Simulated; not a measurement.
Method: DFT PBE, scalar-relativistic, plane waves, PAW. Settings: cutoff 420 eV, Γ-centred meshes spaced at most about 0.3 Å⁻¹, and about 0.25 Å⁻¹ or finer for metals (2π included), Gaussian smearing. No spin polarisation.

All energies are static (0 K, no zero-point motion).

Two relaxed structures of AlAs5:

A.

```yaml
crystal:
  lattice:
    - [3.86101, 0.00000, 0.00000]
    - [-1.93051, 3.34374, 0.00000]
    - [0.00000, 0.00000, 11.18928]
  atoms:
    - { symbol: Al, position: [0.00000, 0.00000, 0.99037] }
    - { symbol: As, position: [0.33333, 0.66667, 0.06726] }
    - { symbol: As, position: [0.00000, 0.00000, 0.75695] }
    - { symbol: As, position: [0.33333, 0.66667, 0.64430] }
    - { symbol: As, position: [0.66667, 0.33333, 0.28703] }
    - { symbol: As, position: [0.00000, 0.00000, 0.40310] }
```

B.

```yaml
crystal:
  lattice:
    - [4.36993, 0.00000, 0.00000]
    - [-2.18497, 3.78447, 0.00000]
    - [0.00000, 0.00000, 8.85507]
  atoms:
    - { symbol: Al, position: [0.00000, 0.00000, 0.00000] }
    - { symbol: As, position: [0.33333, 0.66667, 0.36098] }
    - { symbol: As, position: [0.33333, 0.66667, 0.63902] }
    - { symbol: As, position: [0.00000, 0.00000, 0.70257] }
    - { symbol: As, position: [0.00000, 0.00000, 0.29742] }
    - { symbol: As, position: [0.66667, 0.33333, 0.00000] }
```

Question: Which would you expect to be lower, and how large is the difference?

Answer: A is lower, by 113 meV/atom. A has space group P3m1 (No. 156), 24.1 Å³/atom and no gap on its mesh; B has space group P-6m2 (No. 187), 24.4 Å³/atom and no gap. Counting As atoms around Al (those within 1.25 times the shortest such distance or 1.15 times the sum of covalent radii; a plus sign parts nearer from farther groups), A has Al 3+1 and B has Al 5. A and B both hold As–As nets. In A, around Al lie 3 As at 2.39 Å and 1 As at 2.61 Å; around As on its first site lie 3 Al at 2.39 Å; As on its second site is surrounded by 3 As at 2.56 Å and 1 Al at 2.61 Å; 3 more sites not described. In B, Al is surrounded by 5 As at 2.52–2.63 Å; As on a site of symmetry 3m has 4 As at 2.46–2.58 Å; around As on a second site of symmetry 3m lie 3 As at 2.58 Å and 1 Al at 2.63 Å; 1 more site not described. Both come from invented guesses. The lowest form computed isn't among them: it has space group P-3m1 (No. 164), 24.0 Å³/atom and lies 56 meV/atom below the best shown.

Weakly bound directions are ill-defined at this level, which has no dispersion term (P3m1), and this can change margins and order among such cells. Cells relaxed within their symmetry can be saddle points. Some structure types and database cells were kept out of the candidates from the start, so a known form may be missing.

A's preference probably reflects how well it accommodates arsenic's valence electrons. Its coordinates describe an AlAs-like layer joined to a buckled arsenic sheet, with a second such sheet lying apart. Pyramidal As keeps three bonds and a lone pair with s character, as in grey arsenic, and Al is roughly tetrahedral, though its 2.61 Å contact is stretched and weak. Counting that contact as a bond, two-centre bonds and lone pairs use up all the valence electrons. The missing gap then suggests band overlap, as in semimetallic grey arsenic, rather than a failed electron count.

B instead forces Al into a trigonal bipyramid and one As into a flat site bonded to three Al, where the lone pair loses s character. Its cross-linked arsenic nets also leave electrons over in the same count, which probably fill antibonding or delocalised states. The similar volumes argue against packing density as the main cause.

A is thus the better of these two but not the ground state, and the ordering doesn't show whether AlAs5 would resist separation into AlAs and arsenic.
